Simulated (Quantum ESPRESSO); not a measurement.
# 2H-MoTe2, 1 layer, stepped through biaxial strain, part 3 of 6

What law, if any, do the results for 2H-MoTe2, 1 layer follow against biaxial strain?

Quantum ESPRESSO 7.5; plane-wave DFT, PBE, GBRV ultrasoft pseudopotentials.

So far. Step 2 (Relaxing cell and ions of the reference):  The last row is no step: it is a fresh SCF in the final cell with a new plane-wave basis, -0 meV from the row before. Step 3 (Relaxation with pw.x, -4 %): The relaxation lowers the energy by 15 meV an atom.

## (5) Electrostatic potential, -4 %

plot_num = 11 writes the bare and Hartree potential, from which vacuum levels or, in a crystal, the mean potential are read.

The input, m0.pot.in:

```
&inputpp
  prefix = 'm0.scf'
  outdir = './out'
  filplot = 'm0.pot.dat'
  plot_num = 11
/
```

Command:

```bash
$ OMP_NUM_THREADS=1 mpirun -n 4 pp.x -in m0.pot.in > m0.pot.out
```

Output:

```text
[banner, memory and clock lines left out]
Program POST-PROC v.7.5 starts

          URL

     ./out/m0.scf.save/

     IMPORTANT: XC functional enforced from input :
     Exchange-correlation= PBE
                           (   1   4   3   4   0   0   0)
     Any further DFT definition will be discarded
     Please, verify this is what you really want

     negative rho (up, down):  2.183E-03 0.000E+00

     Calling punch_plot, plot_num =  11
     Writing data to file  m0.pot.dat
     Message from routine chdens:
     namelist plot not found or invalid, exiting
```

Wall time 0.97 s (4 MPI ranks of Arm Neoverse V1, shared host); peak memory 0.09 GiB; 3.5 s of CPU time.

Read from the output:

* slope of the potential above: 2.56e-4 eV/Å
* upper vacuum line continued to the top atoms, over the valence top: 4.670 eV
* slope of the potential below: -1.62e-4 eV/Å
* lower vacuum line continued to the bottom atoms, over the valence top: 4.671 eV
* vacuum level at the upper face over the valence top of the mesh: 4.672 eV
* vacuum level at the lower face over the valence top of the mesh: 4.672 eV

Electrostatic potential energy of an electron; zero at the highest filled level of the SCF mesh. Potential energy, planar mean against z:

| z (Å) | potential energy, planar mean (eV) |
| --- | --- |
| 0.0 | 4.67 |
| 0.5 | 4.67 |
| 1.0 | 4.67 |
| 1.5 | 4.67 |
| 2.0 | 4.67 |
| 2.5 | 4.67 |
| 3.0 | 4.67 |
| 3.5 | 4.67 |
| 4.0 | 4.67 |
| 4.5 | 4.65 |
| 5.0 | 4.61 |
| 5.5 | 4.42 |
| 6.0 | 3.65 |
| 6.5 | 0.852 |
| 7.0 | 9.99 |
| 7.5 | 22.8 |
| 8.0 | 10.7 |
| 8.5 | -3.63 |
| 9.0 | -14.7 |
| 9.5 | -21.9 |
| 10.0 | -7.91 |
| 10.5 | 0.511 |
| 11.0 | 18.9 |
| 11.5 | 19.5 |
| 12.0 | 2.71 |
| 12.5 | 2.47 |
| 13.0 | 4.13 |
| 13.5 | 4.54 |
| 14.0 | 4.64 |
| 14.5 | 4.66 |
| 15.0 | 4.67 |
| 15.5 | 4.67 |
| 16.0 | 4.67 |
| 16.5 | 4.67 |
| 17.0 | 4.67 |
| 17.5 | 4.67 |
| 18.0 | 4.67 |
| 18.5 | 4.67 |

## (6) Bands along a path, -4 %

Bands along a path place the edges.

The input, m0.bands.in:

```
&control
  prefix = 'm0.bands'
  outdir = './out'
  pseudo_dir = './pseudo'
  calculation = 'bands'
/
&system
  ibrav = 0
  nat = 3
  ntyp = 2
  ecutwfc = 40
  ecutrho = 200
  occupations = 'smearing'
  smearing = 'fd'
  degauss = 0.002
  nbnd = 19
/
&electrons
  conv_thr = 1e-07
  mixing_beta = 0.4
  electron_maxstep = 120
  mixing_mode = 'plain'
/
ATOMIC_SPECIES
  Te  127.6000  te_pbe_v1.uspp.F.UPF
  Mo  95.9500  mo_pbe_v1.uspp.F.UPF
CELL_PARAMETERS angstrom
  3.42375696288000 0.00000000000000 0.00000000000000
  -1.71187848096000 2.96506050624000 0.00000000000000
  0.00000000000000 0.00000000000000 18.77410263100000
ATOMIC_POSITIONS crystal
  Te  0.333333333300 0.666666666700 0.400442583000
  Mo  0.000000000000 0.000000000000 0.500000000000
  Te  0.333333333300 0.666666666700 0.599557417000
K_POINTS crystal_b
4
  0.0000000000 0.0000000000 0.0000000000 12
  0.5000000000 0.0000000000 0.0000000000 12
  0.3333333333 0.3333333333 0.0000000000 12
  0.0000000000 0.0000000000 0.0000000000 1
```

Command:

```bash
$ cp -r out/m0.scf.save out/m0.bands.save
$ cp out/m0.scf.xml out/m0.bands.xml
$ OMP_NUM_THREADS=1 mpirun -n 4 pw.x -nk 4 -in m0.bands.in > m0.bands.out
```

Output:

```text
[banner, memory and clock lines left out]
Program PWSCF v.7.5 starts

          URL

     Atomic positions and unit cell read from directory:
     ./out/m0.bands.save/

     Message from routine setup:
     using ibrav=0 with symmetry is DISCOURAGED, use correct ibrav instead

     G-vector sticks info

     bravais-lattice index     =            0
     lattice parameter (alat)  =       6.4700  a.u.
     unit-cell volume          =    1286.1519 (a.u.)^3
     number of atoms/cell      =            3
     number of atomic types    =            2
     number of electrons       =        26.00
     number of Kohn-Sham states=           19
     kinetic-energy cutoff     =      40.0000  Ry
     charge density cutoff     =     200.0000  Ry
     Exchange-correlation= SLA  PW   PBE  PBE
                           (   1   4   3   4   0   0   0)

     celldm(1)=   6.469963  celldm(2)=   0.000000  celldm(3)=   0.000000
     celldm(4)=   0.000000  celldm(5)=   0.000000  celldm(6)=   0.000000

     crystal axes: (cart. coord. in units of alat)
               a(1) = (   1.000000   0.000000   0.000000 )
               a(2) = (  -0.500000   0.866025   0.000000 )
               a(3) = (   0.000000   0.000000   5.483480 )

     reciprocal axes: (cart. coord. in units 2 pi/alat)
               b(1) = (  1.000000  0.577350 -0.000000 )
               b(2) = (  0.000000  1.154701  0.000000 )
               b(3) = (  0.000000 -0.000000  0.182366 )

     PseudoPot. # 1 for Te read from file:
     ./pseudo/te_pbe_v1.uspp.F.UPF
     Pseudo is Ultrasoft + core correction, Zval =  6.0
     Generated by new atomic code, or converted to UPF format
     Using radial grid of  891 points,  5 beta functions with:
                l(1) =   0
                l(2) =   0
                l(3) =   1
                l(4) =   1
                l(5) =   2
     Q(r) pseudized with  6 coefficients,  rinner =    1.800   1.800   1.800
                                                       1.800   1.800

     PseudoPot. # 2 for Mo read from file:
     ./pseudo/mo_pbe_v1.uspp.F.UPF
     Pseudo is Ultrasoft + core correction, Zval = 14.0
     Generated by new atomic code, or converted to UPF format
     Using radial grid of  889 points,  6 beta functions with:
                l(1) =   0
                l(2) =   0
                l(3) =   1
                l(4) =   1
                l(5) =   2
                l(6) =   2
     Q(r) pseudized with  6 coefficients,  rinner =    1.000   1.000   1.000
                                                       1.000   1.000

     atomic species   valence    mass     pseudopotential
     Te                6.00   127.60000     Te( 1.00)
     Mo               14.00    95.95000     Mo( 1.00)

     12 Sym. Ops. (no inversion) found

   Cartesian axes

     site n.     atom                  positions (alat units)
         1        Te     tau(   1) = (   0.0000000   0.5773503   2.1958189  )
         2        Mo     tau(   2) = (   0.0000000   0.0000000   2.7417400  )
         3        Te     tau(   3) = (   0.0000000   0.5773503   3.2876611  )

     number of k points=    37  Fermi-Dirac smearing, width (Ry)=  0.0020
                       cart. coord. in units 2pi/alat
        k(    1) = (   0.0000000   0.0000000   0.0000000), wk =   0.0540541
        k(    2) = (   0.0416667   0.0240563   0.0000000), wk =   0.0540541
        k(    3) = (   0.0833333   0.0481125   0.0000000), wk =   0.0540541
        k(    4) = (   0.1250000   0.0721688   0.0000000), wk =   0.0540541
        k(    5) = (   0.1666667   0.0962250   0.0000000), wk =   0.0540541
        k(    6) = (   0.2083333   0.1202813   0.0000000), wk =   0.0540541
        k(    7) = (   0.2500000   0.1443376   0.0000000), wk =   0.0540541
        k(    8) = (   0.2916667   0.1683938   0.0000000), wk =   0.0540541
        k(    9) = (   0.3333333   0.1924501   0.0000000), wk =   0.0540541
        k(   10) = (   0.3750000   0.2165064   0.0000000), wk =   0.0540541
        k(   11) = (   0.4166667   0.2405626   0.0000000), wk =   0.0540541
        k(   12) = (   0.4583333   0.2646189   0.0000000), wk =   0.0540541
        k(   13) = (   0.5000000   0.2886751   0.0000000), wk =   0.0540541
        k(   14) = (   0.4861111   0.3127314   0.0000000), wk =   0.0540541
        k(   15) = (   0.4722222   0.3367877   0.0000000), wk =   0.0540541
        k(   16) = (   0.4583333   0.3608439   0.0000000), wk =   0.0540541
        k(   17) = (   0.4444444   0.3849002   0.0000000), wk =   0.0540541
        k(   18) = (   0.4305556   0.4089564   0.0000000), wk =   0.0540541
        k(   19) = (   0.4166667   0.4330127   0.0000000), wk =   0.0540541
        k(   20) = (   0.4027778   0.4570690   0.0000000), wk =   0.0540541
        k(   21) = (   0.3888889   0.4811252   0.0000000), wk =   0.0540541
        k(   22) = (   0.3750000   0.5051815   0.0000000), wk =   0.0540541
        k(   23) = (   0.3611111   0.5292377   0.0000000), wk =   0.0540541
        k(   24) = (   0.3472222   0.5532940   0.0000000), wk =   0.0540541
        k(   25) = (   0.3333333   0.5773503   0.0000000), wk =   0.0540541
        k(   26) = (   0.3055556   0.5292377   0.0000000), wk =   0.0540541
        k(   27) = (   0.2777778   0.4811252   0.0000000), wk =   0.0540541
        k(   28) = (   0.2500000   0.4330127   0.0000000), wk =   0.0540541
        k(   29) = (   0.2222222   0.3849002   0.0000000), wk =   0.0540541
        k(   30) = (   0.1944444   0.3367877   0.0000000), wk =   0.0540541
        k(   31) = (   0.1666667   0.2886751   0.0000000), wk =   0.0540541
        k(   32) = (   0.1388889   0.2405626   0.0000000), wk =   0.0540541
        k(   33) = (   0.1111111   0.1924501   0.0000000), wk =   0.0540541
        k(   34) = (   0.0833333   0.1443376   0.0000000), wk =   0.0540541
        k(   35) = (   0.0555556   0.0962250   0.0000000), wk =   0.0540541
        k(   36) = (   0.0277778   0.0481125   0.0000000), wk =   0.0540541
        k(   37) = (   0.0000000   0.0000000   0.0000000), wk =   0.0540541

     Dense  grid:    61557 G-vectors     FFT dimensions: (  30,  30, 160)

     Smooth grid:    43949 G-vectors     FFT dimensions: (  27,  27, 144)

     The potential is recalculated from file :
     ./out/m0.bands.save/charge-density

     negative rho (up, down):  2.183E-03 0.000E+00
     Starting wfcs are   21 randomized atomic wfcs

     Band Structure Calculation
     Davidson diagonalization with overlap

     ethr =  3.85E-10,  avg # of iterations = 39.6

     End of band structure calculation

          k = 0.0000 0.0000 0.0000 (  5555 PWs)   bands (ev):

   -59.5979 -33.8152 -33.5859 -33.5859 -11.8974 -11.0735  -4.1819  -1.1914
    -0.3177  -0.3177   0.2149   0.4560   0.4560   4.5062   4.5062   4.7236
[...]
4.6294   5.0579   5.4803

          k = 0.1667 0.0962 0.0000 (  5521 PWs)   bands (ev):

   -59.5945 -33.8064 -33.6286 -33.5959 -11.4747 -10.7593  -3.7305  -1.5531
    -1.1954  -0.0257   0.0251   0.1664   0.2424   3.0117   3.3905   3.9570
     4.6895   5.2478   5.6949

          k = 0.2083 0.1203 0.0000 (  5525 PWs)   bands (ev):

   -59.5928 -33.8021 -33.6491 -33.6008 -11.2476 -10.5912  -3.5133  -1.7730
    -1.6247  -0.2262  -0.0880   0.1929   0.1979   2.6371   3.2855   3.6751
     4.7381   5.4875   5.9628

          k = 0.2500 0.1443 0.0000 (  5523 PWs)   bands (ev):

   -59.5910 -33.7976 -33.6709 -33.6060 -10.9816 -10.3956  -3.3037  -2.0862
    -2.0738  -0.4247  -0.3566   0.1029   0.3880   2.4270   3.3306   3.4159
     4.7703   5.7734   6.2760

          k = 0.2917 0.1684 0.0000 (  5505 PWs)   bands (ev):

   -59.5892 -33.7930 -33.6927 -33.6111 -10.6863 -10.1805  -3.2159  -2.4668
    -2.4545  -0.6090  -0.5752   0.0086   0.5813   2.3700   3.1958   3.4790
     4.7863   6.0992   6.6147

          k = 0.3333 0.1925 0.0000 (  5497 PWs)   bands (ev):

   -59.5875 -33.7887 -33.7130 -33.6160 -10.3754  -9.9578  -3.4767  -2.8774
    -2.5367  -0.7701  -0.7254  -0.0378   0.7610   2.4215   3.0261   3.6836
     4.7898   6.4532   6.9057

          k = 0.3750 0.2165 0.0000 (  5474 PWs)   bands (ev):

   -59.5861 -33.7851 -33.7303 -33.6201 -10.0702  -9.7441  -3.9146  -3.2863
    -2.4514  -0.9014  -0.8194  -0.0070   0.9106   2.5368   2.9114   3.9027
     4.7857   6.2996   6.8298

          k = 0.4167 0.2406 0.0000 (  5466 PWs)   bands (ev):

   -59.5850 -33.7823 -33.7435 -33.6232  -9.8019  -9.5618  -4.3175  -3.6268
    -2.3807  -0.9982  -0.8743   0.0846   1.0183   2.6797   2.8473   4.0970
     4.7788   5.7135   6.8973

          k = 0.4583 0.2646 0.0000 (  5456 PWs)   bands (ev):

   -59.5843 -33.7805 -33.7518 -33.6252  -9.6122  -9.4369  -4.5976  -3.8535
    -2.3452  -1.0574  -0.9025   0.1814   1.0809   2.8096   2.8199   4.2303
     4.7730   5.2857   6.8843

          k = 0.5000 0.2887 0.0000 (  5462 PWs)   bands (ev):

   -59.5840 -33.7799 -33.7546 -33.6259  -9.5428  -9.3922  -4.6985  -3.9332
    -2.3353  -1.0773  -0.9112   0.2224   1.1010   2.8132   2.8659   4.2775
     4.7708   5.1238   6.8976

          k = 0.4861 0.3127 0.0000 (  5446 PWs)   bands (ev):

   -59.5840 -33.7798 -33.7542 -33.6267  -9.5377  -9.3880  -4.6885  -3.9288
    -2.3312  -1.1079  -0.9006   0.1807   1.0813   2.7975   2.8965   4.2960
     4.6701   5.1346   7.0249

          k = 0.4722 0.3368 0.0000 (  5450 PWs)   bands (ev):

   -59.5839 -33.7796 -33.7530 -33.6291  -9.5227  -9.3756  -4.6586  -3.9159
    -2.3196  -1.1852  -0.8814   0.0533   1.0356   2.7766   2.9578   4.3486
     4.4261   5.1647   7.3290

          k = 0.4583 0.3608 0.0000 (  5444 PWs)   bands (ev):

   -59.5838 -33.7793 -33.7511 -33.6330  -9.4982  -9.3555  -4.6090  -3.8952
    -2.3018  -1.2937  -0.8654  -0.1577   0.9890   2.7578   3.0337   4.1215
     4.4361   5.2093   7.5720

          k = 0.4444 0.3849 0.0000 (  5454 PWs)   bands (ev):

   -59.5836 -33.7789 -33.7484 -33.6383  -9.4651  -9.3284  -4.5401  -3.8680
    -2.2804  -1.4245  -0.8551  -0.4360   0.9567   2.7385   3.1188   3.8141
     4.5463   5.2647   7.6635

          k = 0.4306 0.4090 0.0000 (  5468 PWs)   bands (ev):

   -59.5834 -33.7784 -33.7449 -33.6447  -9.4248  -9.2956  -4.4526  -3.8361
    -2.2599  -1.5698  -0.8508  -0.7557   0.9419   2.7163   3.2100   3.5265
     4.6742   5.3296   7.7327

          k = 0.4167 0.4330 0.0000 (  5470 PWs)   bands (ev):

   -59.5832 -33.7778 -33.7408 -33.6521  -9.3789  -9.2585  -4.3474  -3.8022
    -2.2485  -1.7207  -1.0881  -0.8522   0.9437   2.6892   3.2715   3.3056
     4.8114   5.4047   7.8060

          k = 0.4028 0.4571 0.0000 (  5484 PWs)   bands (ev):

   -59.5830 -33.7773 -33.7362 -33.6602  -9.3299  -9.2192  -4.2257  -3.7695
    -2.2632  -1.8676  -1.4000  -0.8592   0.9598   2.6565   3.0558   3.4038
     4.9496   5.4915   7.8141

          k = 0.3889 0.4811 0.0000 (  5492 PWs)   bands (ev):

   -59.5828 -33.7767 -33.7310 -33.6687  -9.2805  -9.1799  -4.0896  -3.7418
    -2.3381  -2.0002  -1.6443  -0.8711   0.9877   2.6190   2.8826   3.5019
     5.0800   5.5913   7.4172

          k = 0.3750 0.5052 0.0000 (  5490 PWs)   bands (ev):

   -59.5826 -33.7763 -33.7254 -33.6772  -9.2342  -9.1436  -3.9427  -3.7228
    -2.5031  -2.1091  -1.7793  -0.8863   1.0231   2.5794   2.7524   3.5955
     5.1941   5.7051   7.0388

          k = 0.3611 0.5292 0.0000 (  5476 PWs)   bands (ev):

   -59.5824 -33.7759 -33.7198 -33.6852  -9.1951  -9.1135  -3.7933  -3.7141
    -2.7188  -2.1871  -1.8293  -0.9023   1.0593   2.5430   2.6639   3.6773
     5.2838   5.8321   6.7001

          k = 0.3472 0.5533 0.0000 (  5480 PWs)   bands (ev):

   -59.5823 -33.7756 -33.7147 -33.6919  -9.1681  -9.0929  -3.7138  -3.6628
    -2.9095  -2.2316  -1.8426  -0.9153   1.0877   2.5165   2.6140   3.7366
     5.3415   5.9652   6.4260

          k = 0.3333 0.5774 0.0000 (  5472 PWs)   bands (ev):

   -59.5823 -33.7755 -33.7123 -33.6949  -9.1580  -9.0853  -3.7157  -3.6050
    -2.9910  -2.2451  -1.8443  -0.9208   1.0990   2.5067   2.5984   3.7594
     5.3616   6.0473   6.2927

          k = 0.3056 0.5292 0.0000 (  5474 PWs)   bands (ev):

   -59.5825 -33.7759 -33.7183 -33.6862  -9.2070  -9.1208  -3.7389  -3.6884
    -2.7456  -2.2075  -1.8486  -0.8895   1.0497   2.5405   2.6496   3.6565
     5.2814   5.9724   6.5951

          k = 0.2778 0.4811 0.0000 (  5474 PWs)   bands (ev):

   -59.5830 -33.7774 -33.7238 -33.6722  -9.3666  -9.2341  -3.8248  -3.5639
    -2.3219  -2.1333  -1.8680  -0.7787   0.9313   2.5752   2.7720   3.4123
     5.0706   6.1509   7.0698

          k = 0.2500 0.4330 0.0000 (  5473 PWs)   bands (ev):

   -59.5840 -33.7799 -33.7234 -33.6577  -9.6310  -9.4204  -3.7325  -3.3101
    -2.0795  -2.0506  -1.7163  -0.5886   0.8192   2.4773   2.9154   3.2066
     4.8108   6.5531   7.4915

          k = 0.2222 0.3849 0.0000 (  5489 PWs)   bands (ev):

   -59.5855 -33.7835 -33.7163 -33.6436  -9.9681  -9.6594  -3.4906  -2.9359
    -2.1977  -1.9501  -1.2625  -0.3503   0.7634   2.2660   3.0262   3.0942
     4.5986   7.0136   7.1976

          k = 0.1944 0.3368 0.0000 (  5507 PWs)   bands (ev):

   -59.5872 -33.7880 -33.7027 -33.6306 -10.3372  -9.9244  -3.1999  -2.4891
    -2.3483  -1.7957  -0.8073  -0.1062   0.7306   2.1274   3.0243   3.0648
     4.5047   6.5872   7.0970

          k = 0.1667 0.2887 0.0000 (  5533 PWs)   bands (ev):

   -59.5893 -33.7932 -33.6841 -33.6190 -10.7041 -10.1910  -3.1231  -2.2592
    -2.0831  -1.5037  -0.4137   0.1066   0.6291   2.1942   3.0353   3.0531
     4.5254   6.1305   6.6456

          k = 0.1389 0.2406 0.0000 (  5527 PWs)   bands (ev):

   -59.5914 -33.7986 -33.6622 -33.6090 -11.0436 -10.4403  -3.3281  -1.8688
    -1.8145  -1.0273  -0.1249   0.2647   0.4542   2.4422   3.0723   3.2153
     4.5910   5.7349   6.2312

          k = 0.1111 0.1925 0.0000 (  5553 PWs)   bands (ev):

   -59.5934 -33.8038 -33.6393 -33.6007 -11.3388 -10.6585  -3.5937  -1.6164
    -1.4083  -0.5055  -0.0020   0.3018   0.3635   2.8136   3.2032   3.5745
     4.6341   5.4061   5.8723

          k = 0.0833 0.1443 0.0000 (  5523 PWs)   bands (ev):

   -59.5953 -33.8084 -33.6181 -33.5942 -11.5782 -10.8360  -3.8358  -1.4478
    -0.9778  -0.0777  -0.0632   0.2595   0.4154   3.3121   3.4910   4.0043
     4.6268   5.1471   5.5808

          k = 0.0556 0.0962 0.0000 (  5533 PWs)   bands (ev):

   -59.5967 -33.8121 -33.6010 -33.5896 -11.7540 -10.9667  -4.0236  -1.3119
    -0.6282  -0.2014   0.2407   0.2434   0.4401   3.8955   3.9095   4.3850
     4.5802   4.9593   5.3674

          k = 0.0278 0.0481 0.0000 (  5573 PWs)   bands (ev):

   -59.5976 -33.8144 -33.5898 -33.5869 -11.8613 -11.0466  -4.1417  -1.2226
    -0.3984  -0.2877   0.2239   0.4054   0.4521   4.3231   4.4372   4.5284
     4.6370   4.8398   5.2379

          k = 0.0000 0.0000 0.0000 (  5555 PWs)   bands (ev):

   -59.5979 -33.8152 -33.5859 -33.5859 -11.8974 -11.0735  -4.1819  -1.1914
    -0.3177  -0.3177   0.2149   0.4560   0.4560   4.5062   4.5062   4.7236
     4.7236   4.7580   5.1938

     XML data file, pseudopotentials, collected wavefunctions

                                        0.00s GPU  (     433 calls)
```

Elapsed: 16 s, on 4 MPI ranks; peak memory 0.3 GiB; 62 s of CPU time.

Read from the output:

```
conduction bottom, on the run's zero : 2.127 eV
gap by band count                    : 1.026 eV
```

Band numbers count within the set of bands kept for display. Electronic bands along the path, in eV, zero at the highest filled level of the SCF mesh; v1 is the highest filled band, c1 the lowest empty one:

```
  point     v4     v3     v2     v1    c1    c2    c3    c4
      Γ  -1.42  -0.89  -0.64  -0.64  3.41  3.41  3.62  3.62
halfway  -1.53  -1.46  -1.00  -0.71  1.33  2.23  2.31  3.67
      M  -2.18  -2.01  -0.88   0.00  1.71  1.76  3.18  3.67
halfway  -2.82  -2.19  -1.95  -0.16  1.59  2.17  2.20  3.71
      K  -3.35  -2.95  -2.02   0.00  1.41  1.50  2.66  4.26
halfway  -2.60  -1.51  -0.99  -0.47  1.09  1.93  1.95  3.42
      Γ  -1.42  -0.89  -0.64  -0.64  3.41  3.41  3.62  3.62
```

Along this path the valence top lies at M and the conduction bottom between K and Γ. The valence levels at M and K lie only 0.00 eV apart, so strain, functional or spin-orbit coupling can change their order; in real monolayers of this family spin-orbit coupling lifts K.

[end of part 3 of 6]

[Logs are printed without paths, hosts, clocks, repeated set-up lines and the standing remarks that a program may print on its own settings, such as how far it seeks lower states.]

[Hosts, paths, dates, database ids (printed as entryN), source tags and the programs' standing remarks are cut or masked in the printed files.]

[Maps of the electrostatic potential energy from the unnamed code leave out the sawtooth potential of an applied field or a dipole correction, so their vacuum need not be flat; planar profiles and work functions include it.]
